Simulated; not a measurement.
## Calculated electric field gradients for ZrO2

The cell is a COD entry, its atoms then relaxed with PBE in this cell.

```
Zr O
1.0
     5.26000    0.00000    0.00000
     0.00000    5.06800    0.00000
     0.00000    0.00000    5.07700
Zr O
4 8
Direct
  0.96898 0.73294 0.75353
  0.03102 0.26706 0.25353
  0.46898 0.26706 0.75353
  0.53102 0.73294 0.25353
  0.63148 0.92870 0.88941
  0.36852 0.07130 0.38941
  0.13148 0.07130 0.88941
  0.86852 0.92870 0.38941
  0.76717 0.46096 0.00106
  0.23283 0.53904 0.50106
  0.26717 0.53904 0.00106
  0.73283 0.46096 0.50106
```

Atoms are numbered from 1 in the order listed; like atoms form one site, named after its first atom.

The numbers come from a DFT calculation (LDA, plane waves and PAW (field gradients read without the response of the frozen cores, which leaves them typically 4 to 6 % off), scalar-relativistic, 420 eV cutoff, Γ-centred 4×5×5 k-points, Fermi–Dirac smearing 0.02 eV).

V_zz is the principal component of the electric field gradient with the largest magnitude, η = (V_xx − V_yy)/V_zz and C_Q = eQV_zz/h. ν_Q = 3|C_Q|/[2I(2I − 1)].

Zr-91: I = 5/2, Q = -176.0 mb; ¹⁷O: I = 5/2, Q = -25.58 mb. Nuclear quadrupole moments: year-2017 set (Pyykkö).

Task: What field gradients does the calculation give at each kind of site?

Result: 

| site | atoms (order as listed) | first shell | C_Q (MHz) | η | ν_Q (MHz) |
| --- | --- | --- | --- | --- | --- |
| Zr | 1, 2, 3, 4 | 7 O at 2.04–2.26 Å | -19.2 | 0.82 | 2.87 |
| O5 | 5, 6, 7, 8 | 3 Zr at 2.04–2.16 Å; also 1 Zr at 3.28 Å | 1.47 | 0.80 | 0.221 |
| O9 | 9, 10, 11, 12 | 4 Zr at 2.13–2.26 Å | -1.33 | 0.20 | 0.200 |

At this cell the LDA pressure is -7 GPa, so with LDA the cell would shrink if it were relaxed. Without spin–orbit coupling (the program notes it for Zr) the gradients can shift by some per cent, and by up to a factor of two, as the program warns.

Run time: the run behind this (12 atoms in its input) took 7.6 s on one thread of AMD EPYC 9R45 (Zen 5), with a peak memory of 0.47 GiB. Command: `dft run input.yaml --threads 1 --pin off --max-ram 3072MiB --backend cpu --events-out ev --progress --plain --runs-dir out`. The host was shared, and the program was a development build.
